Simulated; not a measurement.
Na2Te (antifluorite), relaxed with r2SCAN in a plane-wave code. Space group Fm-3m (No. 225), cubic; a = 7.278 Å in the conventional setting, 32.13 Å³ an atom. Te is surrounded by 8 Na at 3.15 Å; Na is surrounded by 4 Te at 3.15 Å.

The axes x, y and z are those of this cell:
```
CELL_PARAMETERS angstrom
0.00000 3.63908 3.63908
3.63908 0.00000 3.63908
3.63908 3.63908 0.00000
ATOMIC_POSITIONS crystal
Te 0.00000 0.00000 0.00000
Na 0.25000 0.25000 0.25000
Na 0.75000 0.75000 0.75000
```

Unstrained: The PBE gap is direct at Γ: 2.088 eV. With r2SCAN the gap is 2.668 eV and direct, at Γ. With HSE06 the gap is 2.886 eV and direct, at Γ. Meshes: PBE 6×6×6, r2SCAN 6×6×6, HSE06 4×4×4. Strains are changes of length per length. After each strain the atoms were relaxed again with r2SCAN within the symmetry that the strain leaves, so tilts or polar shifts that break it weren't tested; points keep the names that they have in the unstrained zone. Calculated for a static, non-magnetic cell.

(1) One strain changed the r2SCAN stress by xx -0.73, yy -0.73, zz -0.73, xy -0.32, xz -0.32, yz -0.32 GPa (compression positive) and the gap by -0.149 eV (PBE), -0.161 eV (r2SCAN), -0.163 eV (HSE06). Which kind of strain was it, and roughly how large?

(2) Apply isotropic -1.0 % on every length. How far does the gap move, against the unstrained cell?

(3) Estimate what epitaxial -5.0 % in the xy plane, free normal strain +3.91 % does to the gap.

(4) One strain changed the r2SCAN stress by xx -0.43, yy -0.43, zz -0.43, xy +0.19, xz +0.19, yz +0.19 GPa (compression positive) and the gap by -0.103 eV (PBE), -0.110 eV (r2SCAN), -0.111 eV (HSE06). Which kind of strain was it, and roughly how large?

Results:

(1) Uniaxial +4.0 % along [111], other directions held. The pattern of the stress gives the kind; the size needs the stiffness, so it is an estimate.

(2) PBE: the gap goes from 2.088 to 2.169 eV (+0.081 eV). r2SCAN: the gap goes from 2.668 to 2.757 eV (+0.089 eV). HSE06: the gap goes from 2.886 to 2.976 eV (+0.090 eV). The r2SCAN energy rises by 2.0 meV an atom.

(3) PBE: the gap goes from 2.088 to 2.149 eV (+0.061 eV); least and direct gap lie within 0.04 eV, so its kind isn't settled; with r2SCAN the top three valence levels at Γ, degenerate before, become 2+1 from the top over 221 meV. r2SCAN: the gap goes from 2.668 to 2.744 eV (+0.076 eV); least and direct gap lie within 0.04 eV, so its kind isn't settled. HSE06: the gap goes from 2.886 to 2.963 eV (+0.077 eV); least and direct gap lie within 0.04 eV, so its kind isn't settled. The r2SCAN energy rises by 21.0 meV an atom.

(4) Epitaxial +1.5 % in the plane normal to [111], free normal strain -0.78 %. The pattern of the stress gives the kind; the size needs the stiffness, so it is an estimate.

No spin-orbit coupling is included; it can move band edges with weight on the heavy atoms by tenths of an eV.

The meshes of the hybrids are coarse, so their gaps aren't converged to the digits shown.

The splittings at Γ are without spin-orbit coupling, which regroups them where it is of like size or larger.

Wall time of the runs with 3 atoms in the input: PBE single point (5 runs), 2.5 to 4.3 s each; r2SCAN single point (5 runs), 6.3 to 11 s each; HSE06 single point (5 runs), 69 to 93 s each. They ran on 2 threads of Arm Neoverse N1. Launch command: `dft run input.yaml --threads 2 --pin off --max-ram 2211MiB --backend cpu --events-out ev --progress --plain --runs-dir out`. Each time covers all that its run computed. The hosts were shared, so the times are rough. The program was a development build.
